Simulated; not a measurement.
Level of theory: DFT PBE, scalar-relativistic, plane waves, PAW. Settings: cutoff 420 eV, Γ-centred meshes spaced at most about 0.3 Å⁻¹, and about 0.25 Å⁻¹ or finer for metals (2π included), Gaussian smearing. No spin polarisation.

Temperature and zero-point effects are left out.

Compare these two cells of ZnCd2Se2S, each relaxed at this level.

A.

```
Zn Cd Se S
1.0
     5.22254    0.00000    0.00000
     0.00000    5.22254    0.00000
     0.00000    0.00000    5.53266
Zn Cd Se S
1 2 2 1
Direct
  0.00000 0.00000 0.50000
  0.00000 0.50000 0.00000
  0.50000 0.00000 0.00000
  0.50000 0.50000 0.26383
  0.50000 0.50000 0.73617
  0.00000 0.00000 0.00000
```

B.

```
Zn Cd Se S
1.0
     5.07645    0.00000    0.00000
     0.00000    5.07645    0.00000
     0.00000    0.00000    5.82849
Zn Cd Se S
1 2 2 1
Direct
  0.00000 0.00000 0.50000
  0.50000 0.50000 0.73097
  0.50000 0.50000 0.26903
  0.50000 0.00000 0.00000
  0.00000 0.50000 0.00000
  0.00000 0.00000 0.00000
```

Question: Which placement of the atoms is lower in energy, and by how much?

Answer: A is lower, by 169 meV/atom. The two share one framework of sites and differ in which element sits where. A has space group P4/mmm (No. 123), 25.2 Å³/atom and no gap on its mesh; B has space group P4/mmm (No. 123), 25.0 Å³/atom and no gap. Counting S or Se atoms around Cd and Zn (for each partner element, those within 1.25 times its shortest distance or 1.15 times the sum of covalent radii, where it is the nearest in units of that sum or under 1.3; the shortest distance is added where it is long for a bond), A has Zn 2 from 2.8 Å, Cd 6 and B has Zn 2 from 2.9 Å, Cd 4. A holds Se–Se pairs (shortest 2.61 Å); in B the shortest Se–Se distance is 3.59 Å. In A, around Zn lie 2 S at 2.77 Å; Cd is surrounded by 2 S at 2.61 Å and 4 Se at 2.99 Å; around Se lie 1 Se at 2.61 Å, 1 Se at 2.92 Å and 4 Cd at 2.99 Å; S has 4 Cd at 2.61 Å and 2 Zn at 2.77 Å. In B, around Zn lie 2 S at 2.91 Å; around Cd lie 1 Cd at 2.69 Å, 4 Se at 2.98 Å and 1 Cd at 3.14 Å; Se is surrounded by 2 S at 2.54 Å and 4 Cd at 2.98 Å; S is surrounded by 4 Se at 2.54 Å and 2 Zn at 2.91 Å. Both come from invented guesses. The lowest form computed isn't among them: it has space group R3m (No. 160), 26.4 Å³/atom and lies 0.57 eV/atom below the best shown.
